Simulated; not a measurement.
Theory: DFT PBE, scalar-relativistic, plane waves, PAW. Settings: cutoff 420 eV, Γ-centred meshes spaced at most about 0.3 Å⁻¹, and about 0.25 Å⁻¹ or finer for metals (2π included), Gaussian smearing. Spin is collinear in cells that carry moments; the others ran without spin or lost their moments.

Each guess is relaxed in cell and atoms at zero pressure, on a coarse mesh first where it starts far from rest and then on a converged one. The steps can't lower the symmetry of the start, but it can rise. Energies are static (0 K, no zero-point motion).

Two unrelaxed guesses for Sc2GeTe2:

A.

```
CELL_PARAMETERS angstrom
-2.37228 2.37228 5.43765
2.37228 -2.37228 5.43765
2.37228 2.37228 -5.43765
ATOMIC_POSITIONS crystal
Sc 0.62927 0.62927 0.00000
Sc 0.37073 0.37073 0.00000
Ge 0.00000 0.00000 0.00000
Te 0.75000 0.25000 0.50000
Te 0.25000 0.75000 0.50000
```

B.

```
CELL_PARAMETERS angstrom
4.14462 0.00000 0.00000
0.00000 4.14462 0.00000
0.00000 0.00000 8.08534
ATOMIC_POSITIONS crystal
Sc 0.00000 0.00000 0.17256
Sc 0.00000 0.00000 0.82744
Ge 0.00000 0.00000 0.50000
Te 0.00000 0.50000 0.00000
Te 0.50000 0.00000 0.00000
```

Question: Which guess leads to the lower structure, and by how much?

Answer: A ends lower, by 45 meV/atom. A: I4/mmm at 24.5 Å³/atom → I4/mmm at 30.5 Å³/atom; B: P4/mmm at 27.8 Å³/atom → P4/mmm at 42.2 Å³/atom. Counting Ge or Te atoms around Sc (for each partner element, those within 1.25 times its shortest distance or 1.15 times the sum of covalent radii, where it is the nearest in units of that sum or under 1.3), the end of A has Sc 4 and the end of B has Sc 5. End of A. Conventional cell: a = 5.021 Å, c = 12.114 Å. Sc is surrounded by 4 Te at 2.88 Å, 1 Sc at 3.24 Å, 4 Ge at 3.90 Å and 1 Ge at 4.44 Å; Te has 4 Sc at 2.88 Å, 4 Te at 3.55 Å and 4 Ge at 3.93 Å; Ge is surrounded by 8 Sc at 3.90 Å, 8 Te at 3.93 Å and 2 Sc at 4.44 Å. End of B. Conventional cell: a = 5.042 Å, c = 8.305 Å. Sc is surrounded by 1 Ge at 2.61 Å, 4 Te at 2.95 Å and 1 Sc at 3.08 Å; Ge is surrounded by 2 Sc at 2.61 Å; Te is surrounded by 4 Sc at 2.95 Å and 4 Te at 3.57 Å.

Ends held by symmetry can be saddle points. Neither end is the lowest form computed: that has space group P-6m2 (No. 187) and lies 0.32 eV/atom below the better end. These runs have no spin–orbit coupling, which can matter for Te. The magnetic state reached may not be the lowest. Some types were kept out of the candidates beforehand, so the set may lack a known form.
